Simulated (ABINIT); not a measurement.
Here is an ABINIT 10.8.3 (patched build) calculation.

File run.abi:

```
pp_dirpath "./"
pseudos "Mo.GGA_PBE-JTH.xml, C.GGA_PBE-JTH.xml"

acell 9.6948744668 9.6948744668 9.6948708232
rprim
     0.2914816029     0.1682862375     0.9416571656
    -0.2914816029     0.1682862375     0.9416571656
     0.0000000000    -0.3365726015     0.9416575195
ntypat 2
znucl 42 6
natom 3
typat 1 1 2
xred
     0.7514170000     0.7541890000     0.7471600000
     0.2627880000     0.2549580000     0.2273830000
    -0.0056680000     0.0026470000     0.0015720000
chkprim 0
chksymtnons 0
tolsym 1.0e-6

ecut 19.0
pawecutdg 38.0
pawxcdev 0

kptopt 1
ngkpt 10 10 10
nshiftk 1
shiftk 0.0 0.0 0.0

ixc 11

nband 20
occopt 3
tsmear 0.05 eV

nstep 100
tolvrs 1.0e-9

iomode 3
prtwf 0
prteig 0
prtebands 0
prtden 1
prtvha 1
prtvclmb 1
prtpot 1
```

Potentials or basis: JTH PAW PBE v2.0.

The run is started by

```bash
$ abinit run.abi > log 2>&1
```

**Question.** What does it give for the band gap on the k mesh?

**Answer.** None (metal or under the smearing width).

**Question.** Predict the pressure.

**Answer.** 0.7 GPa.

**Question.** Estimate the largest force.

**Answer.** 0.637 eV/Å.

Stress tensor (GPa, compression positive):
```
1.29 0.29 0.70
0.29 0.10 1.55
0.70 1.55 0.79
```

The PBE single point behind this (3 atoms in its input) took 15 min (wall time) on one thread of Arm Neoverse V1. The host was shared, so the time is rough.
